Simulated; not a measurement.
A relaxation of cell and atoms of Ga4Bi3P, ordered on the zincblende lattice (I-42m) with 8 atoms a cell with the program, at the level r2SCAN. It starts from the PBE minimum.

```yaml
crystal:
  lattice:
    - [-3.1038512552, 3.1038512552, 6.1827346856]
    - [3.1038512552, -3.1038512552, 6.1827346856]
    - [3.1038512552, 3.1038512552, -6.1827346856]
  atoms:
    - { symbol: P, position: [0.0, 0.0, 0.0] }
    - { symbol: Ga, position: [0.6600279892, 0.6600279892, 0.5520674983] }
    - { symbol: Bi, position: [0.25, 0.75, 0.5] }
    - { symbol: Ga, position: [0.892039509, 0.3399720108, 0.0] }
    - { symbol: Bi, position: [0.5, 0.5, 0.0] }
    - { symbol: Ga, position: [0.107960491, 0.107960491, 0.4479325017] }
    - { symbol: Bi, position: [0.75, 0.25, 0.5] }
    - { symbol: Ga, position: [0.3399720108, 0.892039509, 0.0] }
kpoints:
  mp_grid: { grid: [6, 6, 6] }
hamiltonian:
  xc: r2scan
scf:
  occupations: { method: fermi_dirac, width: 0.02 }
relax:
  f_tol: 0.005
  cell: {}
```

The trajectory has 5 recorded frames, each with positions in Å and forces in eV/Å. The last, and any step after a large change of cell, is solved on a basis re-selected at its cell; pressure is positive in compression.

Step 1: energy 0.0 meV/atom from step 1, largest force component 0.041 eV/Å, pressure -1.93 GPa
```xyz
8
Lattice="-3.1039 3.1039 6.1827 3.1039 -3.1039 6.1827 3.1039 3.1039 -6.1827" Properties=species:S:1:pos:R:3:forces:R:3 pbc="T T T"
P     0.0000    0.0000    0.0000    0.0000    0.0000    0.0000
Ga    1.7135    1.7135    4.7483   -0.0200   -0.0200   -0.0406
Bi    3.1039    0.0000    3.0914    0.0000    0.0000    0.0000
Ga   -1.7135    1.7135    7.6172    0.0200   -0.0200    0.0406
Bi    0.0000    0.0000    6.1827    0.0000    0.0000    0.0000
Ga    1.3903    1.3903   -1.4345    0.0200    0.0200   -0.0406
Bi    0.0000    3.1039    3.0914    0.0000    0.0000    0.0000
Ga    1.7135   -1.7135    7.6172   -0.0200    0.0200    0.0406
```

Step 2: energy -2.7 meV/atom from step 1, largest force component 0.280 eV/Å, pressure +1.40 GPa
```xyz
8
Lattice="-3.0354 3.0354 6.0439 3.0354 -3.0354 6.0439 3.0354 3.0354 -6.0439" Properties=species:S:1:pos:R:3:forces:R:3 pbc="T T T"
P     0.0000    0.0000    0.0000    0.0000    0.0000    0.0000
Ga    1.6586    1.6586    4.6158    0.1280    0.1280    0.2799
Bi    3.0354    0.0000    3.0220    0.0000    0.0000    0.0000
Ga   -1.6586    1.6586    7.4721   -0.1280    0.1280   -0.2799
Bi    0.0000    0.0000    6.0439    0.0000    0.0000    0.0000
Ga    1.3767    1.3767   -1.4282   -0.1280   -0.1280    0.2799
Bi    0.0000    3.0354    3.0220    0.0000    0.0000    0.0000
Ga    1.6586   -1.6586    7.4721    0.1280   -0.1280   -0.2799
```

Step 3: energy -8.0 meV/atom from step 1, largest force component 0.046 eV/Å, pressure -0.08 GPa
```xyz
8
Lattice="-3.0621 3.0621 6.1003 3.0621 -3.0621 6.1003 3.0621 3.0621 -6.1003" Properties=species:S:1:pos:R:3:forces:R:3 pbc="T T T"
P     0.0000    0.0000    0.0000    0.0000    0.0000    0.0000
Ga    1.6865    1.6865    4.6864    0.0052    0.0052   -0.0461
Bi    3.0621    0.0000    3.0502    0.0000    0.0000    0.0000
Ga   -1.6865    1.6865    7.5142   -0.0052    0.0052    0.0461
Bi    0.0000    0.0000    6.1003    0.0000    0.0000    0.0000
Ga    1.3756    1.3756   -1.4139   -0.0052   -0.0052   -0.0461
Bi    0.0000    3.0621    3.0502    0.0000    0.0000    0.0000
Ga    1.6865   -1.6865    7.5142    0.0052   -0.0052    0.0461
```

Step 4: energy -8.0 meV/atom from step 1, largest force component 0.004 eV/Å, pressure -0.02 GPa
```xyz
8
Lattice="-3.0608 3.0608 6.0987 3.0608 -3.0608 6.0987 3.0608 3.0608 -6.0987" Properties=species:S:1:pos:R:3:forces:R:3 pbc="T T T"
P     0.0000    0.0000    0.0000    0.0000    0.0000    0.0000
Ga    1.6868    1.6868    4.6803    0.0005    0.0005    0.0041
Bi    3.0608    0.0000    3.0493    0.0000    0.0000    0.0000
Ga   -1.6868    1.6868    7.5170   -0.0005    0.0005   -0.0041
Bi    0.0000    0.0000    6.0987    0.0000    0.0000    0.0000
Ga    1.3740    1.3740   -1.4184   -0.0005   -0.0005    0.0041
Bi    0.0000    3.0608    3.0493    0.0000    0.0000    0.0000
Ga    1.6868   -1.6868    7.5170    0.0005   -0.0005   -0.0041
```

Step 5: energy -7.8 meV/atom from step 1, largest force component 0.004 eV/Å, pressure -0.03 GPa
```xyz
8
Lattice="-3.0608 3.0608 6.0987 3.0608 -3.0608 6.0987 3.0608 3.0608 -6.0987" Properties=species:S:1:pos:R:3:forces:R:3 pbc="T T T"
P     0.0000    0.0000    0.0000    0.0000    0.0000    0.0000
Ga    1.6868    1.6868    4.6803    0.0005    0.0005    0.0041
Bi    3.0608    0.0000    3.0493    0.0000    0.0000    0.0000
Ga   -1.6868    1.6868    7.5170   -0.0005    0.0005   -0.0041
Bi    0.0000    0.0000    6.0987    0.0000    0.0000    0.0000
Ga    1.3740    1.3740   -1.4184   -0.0005   -0.0005    0.0041
Bi    0.0000    3.0608    3.0493    0.0000    0.0000    0.0000
Ga    1.6868   -1.6868    7.5170    0.0005   -0.0005   -0.0041
```

The walk took 4 steps and changed the volume by -4.1 %. The last SCF, on a fresh basis, lies 7.8 meV an atom below the first. Final cell: space group I-42m (No. 121), tetragonal; a = 6.122 Å, c = 12.197 Å in the conventional setting, 28.57 Å³ an atom. Around P lie 4 Ga at 2.41 Å; around Ga lie 1 P at 2.41 Å and 3 Bi at 2.72–2.78 Å; around Bi lie 4 Ga at 2.72 Å; around Bi lie 4 Ga at 2.78 Å.

Command: `dft run input.yaml --threads 2 --pin off --max-ram 20275MiB --backend cpu --events-out ev --progress --plain --runs-dir out`.

Q: It ran on 2 threads of AMD EPYC 7R13 Processor (Zen 3), with other jobs on the host, load about 2.3 per core. About how long did it take, and what peak of host memory did it reach?

A: About 110 s, with a peak of 1.7 GiB.

(Calculated; spin-unpolarised; the phase may be known or hypothetical.)
